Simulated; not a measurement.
Computed with DFT PBE, scalar-relativistic, plane waves, PAW. All cells share a 420 eV cutoff and Γ-centred k meshes spaced at most about 0.3 Å⁻¹ (2π included). No spin polarisation in the final relaxations.

These are static total energies at zero pressure.

Two relaxed structures of SiGeO4:

A. Space group C222_1 (No. 20), orthorhombic, a = 7.179 Å, b = 7.187 Å, c = 7.118 Å. Si has 4 O at 1.63–1.64 Å; Ge has 4 O at 1.76 Å; around O on its first site lie 1 Si at 1.64 Å and 1 Ge at 1.76 Å; O on its second site is surrounded by 1 Si at 1.63 Å and 1 Ge at 1.76 Å.

B. Space group Cmmm (No. 65), orthorhombic, a = 6.129 Å, b = 6.203 Å, c = 2.798 Å. Si has 6 O at 1.81–1.82 Å; Ge is surrounded by 6 O at 1.87–1.96 Å; O on a site of symmetry m2m is surrounded by 2 Si at 1.81 Å and 1 Ge at 1.96 Å; around O on a site of symmetry 2mm lie 1 Si at 1.82 Å and 2 Ge at 1.87 Å.

**Question.** Which would you expect to be lower, and how large is the difference?

**Answer.** A is lower, by 109 meV/atom. A has space group C222_1 (No. 20), 15.3 Å³/atom and a gap of 4.22 eV on its mesh; B has Si and Ge ordered on rutile sites, space group Cmmm (No. 65), 8.9 Å³/atom and a gap of 2.72 eV. Counting O atoms around Ge and Si (those within 1.25 times the shortest such distance or 1.15 times the sum of covalent radii), A has Si 4, Ge 4 and B has Si 6, Ge 6. The lower one is the more open, so pressure narrows the difference. Both come from invented guesses.

Kohn–Sham gaps at this level usually fall short of measured ones. With atoms moved at random, Cmmm came back. Other cells relaxed within their symmetry can be saddle points.

Cost: of two of the runs behind this (PBE cell relaxation; inputs of 6 to 12 atoms), the shorter needed 43 s of wall time and the longer 4.7 min, on one thread of Intel Xeon at 2.7 GHz. Launch command: `dft run input.yaml --threads 1 --pin off --max-ram 2560MiB --backend cpu --events-out ev --progress --plain --runs-dir out`. The hosts were shared with other jobs. The program was a development build.
